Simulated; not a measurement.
All numbers below come from an electronic-structure code, DFT PBE, scalar-relativistic, plane waves, PAW. All cells share a 420 eV cutoff and Γ-centred k meshes spaced at most about 0.3 Å⁻¹ (about 0.25 or finer for metals, 2π included). No spin polarisation.

These are static total energies at zero pressure.

Question: Order these relaxed structures of HfPd2N4 by energy, lowest first, with the energy over the lowest of them.
A.

```cif
data_structure
_symmetry_space_group_name_H-M 'C2/m'
_symmetry_Int_Tables_number 12
_cell_length_a 11.4373
_cell_length_b 3.1254
_cell_length_c 5.3049
_cell_angle_alpha 90.000
_cell_angle_beta 116.711
_cell_angle_gamma 90.000
_cell_volume 169.39
loop_
_atom_site_label
_atom_site_type_symbol
_atom_site_symmetry_multiplicity
_atom_site_Wyckoff_symbol
_atom_site_fract_x
_atom_site_fract_y
_atom_site_fract_z
_atom_site_occupancy
Hf1 Hf 2 a 0.00000 0.00000 0.00000 1
Pd1 Pd 4 i 0.26700 0.00000 0.27315 1
N1 N 4 i 0.13420 0.50000 0.99504 1
N2 N 4 i 0.14158 0.00000 0.45812 1
```

B.

```cif
data_structure
_symmetry_space_group_name_H-M 'Fd-3m:1'
_symmetry_Int_Tables_number 227
_cell_length_a 8.7647
_cell_length_b 8.7647
_cell_length_c 8.7647
_cell_angle_alpha 90.000
_cell_angle_beta 90.000
_cell_angle_gamma 90.000
_cell_volume 673.30
loop_
_atom_site_label
_atom_site_type_symbol
_atom_site_symmetry_multiplicity
_atom_site_Wyckoff_symbol
_atom_site_fract_x
_atom_site_fract_y
_atom_site_fract_z
_atom_site_occupancy
Hf1 Hf 8 a 0.50000 0.00000 0.50000 1
Pd1 Pd 16 d 0.12500 0.87500 0.37500 1
N1 N 32 e 0.13652 0.86348 0.13652 1
```

C.

```cif
data_structure
_symmetry_space_group_name_H-M 'Imma'
_symmetry_Int_Tables_number 74
_cell_length_a 6.1705
_cell_length_b 6.5421
_cell_length_c 8.4366
_cell_angle_alpha 90.000
_cell_angle_beta 90.000
_cell_angle_gamma 90.000
_cell_volume 340.57
loop_
_atom_site_label
_atom_site_type_symbol
_atom_site_symmetry_multiplicity
_atom_site_Wyckoff_symbol
_atom_site_fract_x
_atom_site_fract_y
_atom_site_fract_z
_atom_site_occupancy
Hf1 Hf 4 b 0.50000 0.00000 0.00000 1
Pd1 Pd 4 e 0.50000 0.25000 0.35851 1
Pd2 Pd 4 d 0.25000 0.25000 0.75000 1
N1 N 8 h 0.50000 0.97178 0.25894 1
N2 N 8 i 0.23053 0.25000 0.49955 1
```

Answer: B (0 meV/atom), A (61 meV/atom), C (88 meV/atom). Forms: B spinel type, Fd-3m; A C2/m; C Imma. Counting N atoms around Hf and Pd (those within 1.25 times the shortest such distance or 1.15 times the sum of covalent radii, 1.27 where that leaves under three; a slash parts the counts of unlike sites): B has Hf 4, Pd 6; A has Hf 6, Pd 6; C has Hf 6, Pd 4/6. All come from invented guesses. The lowest form computed isn't among them: it has space group I-42d (No. 122), 11.7 Å³/atom and lies 69 meV/atom below the best shown. Even the lowest of the cells shown lies +0.25 eV/atom against the elements.

For metals, differences of a few meV/atom aren't resolved. These runs have no spin–orbit coupling, which can matter for Hf. Cells relaxed within their symmetry can be saddle points. Some types were kept out of the candidates beforehand, so the set may lack a known form.
